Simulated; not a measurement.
## Ca5SiN2: a bulk modulus from differences

It was reached by relaxing an invented guess, and it needn't be the stable form of this composition.

Method: DFT PBE, scalar-relativistic, plane waves, PAW. Plane waves to 420 eV, an 8×8×6 mesh through Γ for the 8-atom cell and 0.10 eV Gaussian smearing; no spin polarisation.

```
Ca Si N
1.0
     2.44631   -7.31731    0.00000
     2.44631    7.31731    0.00000
     0.00000    0.00000    4.87111
Ca Si N
5 1 2
Direct
  0.00000 0.00000 0.00000
  0.33054 0.66946 0.00000
  0.66946 0.33054 0.00000
  0.13827 0.86173 0.50000
  0.86173 0.13827 0.50000
  0.50000 0.50000 0.50000
  0.83502 0.16498 0.00000
  0.16498 0.83502 0.00000
```

The cell was set to several volumes, with shape and atoms relaxed at each where symmetry leaves them free. Pressure is positive in compression, and energies count from the lowest row. No row has a gap on its mesh.

| row | V (Å³/atom) | P (GPa) | ΔE (meV/atom) |
| --- | --- | --- | --- |
| 1 | 19.183 | 8.76 | 64.3 |
| 2 | 19.837 | 6.05 | 34.3 |
| 3 | 20.491 | ? | ? |
| 4 | 21.145 | 1.74 | 3.5 |
| 5 | 21.799 | 0.02 | 0.0 |
| 6 | 22.453 | -1.47 | 3.0 |
| 7 | 23.107 | -2.71 | 11.6 |
| 8 | 23.979 | -4.12 | 30.4 |

Question: Find B = −V·ΔP/ΔV from rows 4 and 6 and from rows 1 and 2, and from the two its slope B′ and its value B0 at zero pressure.

Answer: Rows 4 and 6 give −(21.145 + 22.453)/2 × (-1.47 − (1.74))/(22.453 − 21.145) = 53.5 GPa at a mean pressure of 0.14 GPa. Rows 1 and 2 give −(19.183 + 19.837)/2 × (6.05 − (8.76))/(19.837 − 19.183) = 80.8 GPa at a mean pressure of 7.40 GPa. So B′ = (80.8 − 53.5)/(7.40 − (0.14)) = 3.76 and B0 = 53.5 − 3.76 × (0.14) = 53.0 GPa. A third-order Birch–Murnaghan fit to all the energies gives B0 = 52.7 GPa and B′ = 4.1.

Question: Estimate the pressure and energy of row 3.

Answer: From row 5, V0 = 21.799 × (1 + (0.02)/53.0) = 21.807 Å³/atom. Murnaghan's form P = (B0/B′)·[(V0/V)^B′ − 1] gives (53.0/3.76) × [(21.807/20.491)^3.76 − 1] = 3.72 GPa; the computed pressure is 3.73 GPa, so the estimate is off by -0.01 GPa. The work of compression from row 4, with the mean of the two pressures, gives ΔE = 3.5 + (3.72 + 1.74)/2 × (21.145 − 20.491)/160.2 × 1000 = 14.6 meV/atom (1 eV/Å³ = 160.2 GPa); the computed value is 14.5 meV/atom.

All volumes keep the k mesh of the relaxed cell. A later test with randomly moved atoms came back to the same energy, though modes that don't fit the test's cell weren't probed.

Wall-clock times with 8 atoms in the input, where recorded: PBE cell relaxation (2 runs), 21 s to 2.9 min each; PBE fixed-volume relaxation (7 runs), 2 to 3.5 min each. They ran on one thread of Arm Neoverse V2. Launch command: `dft run input.yaml --threads 1 --pin off --max-ram 2560MiB --backend cpu --events-out ev --progress --plain --runs-dir out`. The times give a sense of scale, and aren't a controlled comparison. The hosts were shared, and the program was a development build.
